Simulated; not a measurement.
Here are 2 structures of ZrSSe, each relaxed with r2SCAN. All cells are spin-unpolarised, without nuclear motion, and some may be hypothetical.

- Janus 1T monolayer: in-plane lattice: a = 3.751 Å, b = 3.751 Å, γ = 120.0°; thickness between the outer nuclei 2.99 Å. Around Zr lie 3 S at 2.57 Å and 3 Se at 2.70 Å; around S lie 3 Zr at 2.57 Å; around Se lie 3 Zr at 2.70 Å.
- Janus 2H monolayer: in-plane lattice: a = 3.643 Å, b = 3.643 Å, γ = 120.0°; thickness between the outer nuclei 3.23 Å. Zr is surrounded by 3 S at 2.58 Å and 3 Se at 2.72 Å; S is surrounded by 3 Zr at 2.58 Å; Se is surrounded by 3 Zr at 2.72 Å.

Question: Which is lowest in energy with r2SCAN, and by how much?

Answer: Among these cells the lowest with r2SCAN is Janus 1T monolayer, 186 meV an atom below the next, Janus 2H monolayer. Other structures, not computed here, could lie lower.

Question: Does the order change among the functionals that relaxed these cells?

Answer: Not for the lowest cell. PBEsol, LDA, PBE agree on the lowest cell. PBEsol: Janus 1T monolayer 0, Janus 2H monolayer 158 meV an atom. LDA: Janus 1T monolayer 0, Janus 2H monolayer 159 meV an atom.

Question: What gaps does HSE06 give on these cells?

Answer: Janus 1T monolayer: 1.53 i (Γ → M); Janus 2H monolayer: 1.66 i (K–Γ (0.64) → Γ–M (0.77)) (eV; d direct, i indirect).

Question: What gaps does PBE give on these cells?

Answer: Janus 1T monolayer: 0.82 i (Γ → M); Janus 2H monolayer: 0.89 i (K–Γ (0.60) → Γ–M (0.80)) (eV; d direct, i indirect).

The runs are scalar-relativistic, without spin-orbit coupling.

Where an edge lies off the special points, it is a point of the mesh or the k point where a search put PBE's edge or least direct gap, reused for the other functionals, whose own edges may lie a little apart.

The meshes of the hybrids are coarse, so their gaps aren't converged to the digits shown.

For some runs the program warns that the potential is rough where the density is thin, which bears on the empty states there.

Timing: 16 timed runs behind this (inputs of 3 atoms) needed 7.2 s to 2.7 min of wall time each (median 21 s), on 2 to 4 threads of AMD EPYC 7R13 (Zen 3) or Arm Neoverse V1, plus one NVIDIA H100 GPU for 6 of the runs. For example: PBE band structure (2 runs), 7.2 to 8.6 s each on 2 to 4 threads; HSE06 single point (2 runs), 48 s to 2.7 min each on 2 to 4 threads, plus one NVIDIA H100 GPU for one of the runs. This isn't a like-for-like benchmark. The hosts were shared, so the times are rough. The program was a development build.
